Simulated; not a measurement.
**GeP (P6_3/mmc)**

Level of theory: DFT PBE, scalar-relativistic, plane waves, PAW.

Plane waves to 420 eV, a k mesh through Γ of 12×12×4 on the computed 8-atom cell and Gaussian smearing (0.10 eV); no spin polarisation.

The structure is relaxed at this level of theory with its symmetry kept, and needn't be the ground state of this composition.

```cif
data_structure
_symmetry_space_group_name_H-M 'P6_3/mmc'
_symmetry_Int_Tables_number 194
_cell_length_a 3.6364
_cell_length_b 3.6364
_cell_length_c 12.3217
_cell_angle_alpha 90.000
_cell_angle_beta 90.000
_cell_angle_gamma 120.000
_cell_volume 141.11
loop_
_atom_site_label
_atom_site_type_symbol
_atom_site_symmetry_multiplicity
_atom_site_Wyckoff_symbol
_atom_site_fract_x
_atom_site_fract_y
_atom_site_fract_z
_atom_site_occupancy
Ge1 Ge 4 f 0.66667 0.33333 0.12144 1
P1 P 2 a 0.00000 0.00000 0.00000 1
P2 P 2 c 0.33333 0.66667 0.25000 1
```

```json
{"Space group": "P6_3/mmc (No. 194)", "Volume per atom": "17.64 Å³", "Formation energy from the elements' standard states (uncorrected)": "+0.116 eV/atom", "Kohn–Sham band gap": "none (metal)", "Density of states at the Fermi level": "3.2 states/eV per cell", "Orbital (Löwdin) character within 0.5 eV of the Fermi level": "P 3p 51 %, Ge 4p 25 %, Ge 4s 16 %", "Bader charge by site (e)": "Ge (4 in the cell) 0.62, P (2 in the cell) -0.64, P (2 in the cell) -0.60"}
```

The cell was found from a structure generator's guess, not taken from experiment. Löwdin shares on free-atom orbitals overweight diffuse shells.

Wall-clock times with 8 atoms in the input, where recorded: PBE cell relaxation, 2 min; PBE single point, 2.3 min. They ran on one thread of Arm Neoverse V2. Launch command: `dft run input.yaml --threads 1 --pin off --max-ram 2048MiB --backend cpu --events-out ev --progress --plain --runs-dir out`. Each time covers all that its run computed. The hosts were shared, and the program was a development build.
